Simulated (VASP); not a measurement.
Set up this calculation in VASP 6.6.1, as the native input.

```yaml
Task: single point
Functional: PBE
Potentials_or_basis: VASP PAW PBE potentials, release 64 (B, As)
Cutoff: 520 eV
k_mesh: 4 × 4 × 8
Occupations: gaussian, width 0.1 eV
Spin: no spin polarisation
Dipole_correction: no
Further_INCAR_settings: ALGO = Normal; EDIFF = 1e-06; NBANDS = 20
```

The structure of B2As lies in POSCAR:

```
B2As
1.0
    5.4946875800      0.0000000000      0.0000000000
    0.0000000000      5.4946875800      0.0000000000
    0.0000000000      0.0000000000      2.0148167400
B As
4 2
Direct
    0.1767953900      0.3232046100      0.0000000000
    0.3232046100      0.8232046100      0.0000000000
    0.8232046100      0.6767953900      0.0000000000
    0.6767953900      0.1767953900      0.0000000000
    0.0000000000      0.0000000000      0.0000000000
    0.5000000000      0.5000000000      0.0000000000
```

The cell was built by a generator and needn't be a form met in nature.

The input as run:

INCAR

```
  PREC = Accurate
  ENCUT = 520
  EDIFF = 1E-6
  ISMEAR = 0
  SIGMA = 0.1
  LREAL = False
  LASPH = True
  NELM = 60
  ALGO = Normal
  ISIF = 2
  LWAVE = False
  LCHARG = False
  GGA = PE
  NBANDS = 20
```

KPOINTS

```
regular mesh
0
Gamma
  4 4 8
```

Potentials or basis: VASP PAW PBE potentials, release 64 (B, As).

The run is started by

```bash
$ cat potpaw_PBE.64/B/POTCAR potpaw_PBE.64/As/POTCAR > POTCAR
$ mpirun -np 1 vasp_std > vasp.out
```

It gave:

```
Pressure               : 55.4 GPa
Largest force          : 1.640 eV/Å
Band gap on the k mesh : none (metal or under the smearing width)
```

Caveat: the k mesh is coarse (spacing up to 0.39 Å⁻¹), so the values aren't converged; the pressure on the cell as given is tens of GPa; forces of over 1 eV/Å show positions far from the minimum, so gaps and moduli don't describe the material at rest.

Wall time 46 s on 1 thread of Intel(R) Xeon(R) Platinum 8375C CPU @ 2.90GHz (Ice Lake), with other jobs on the host, peak memory 0.18 GiB.
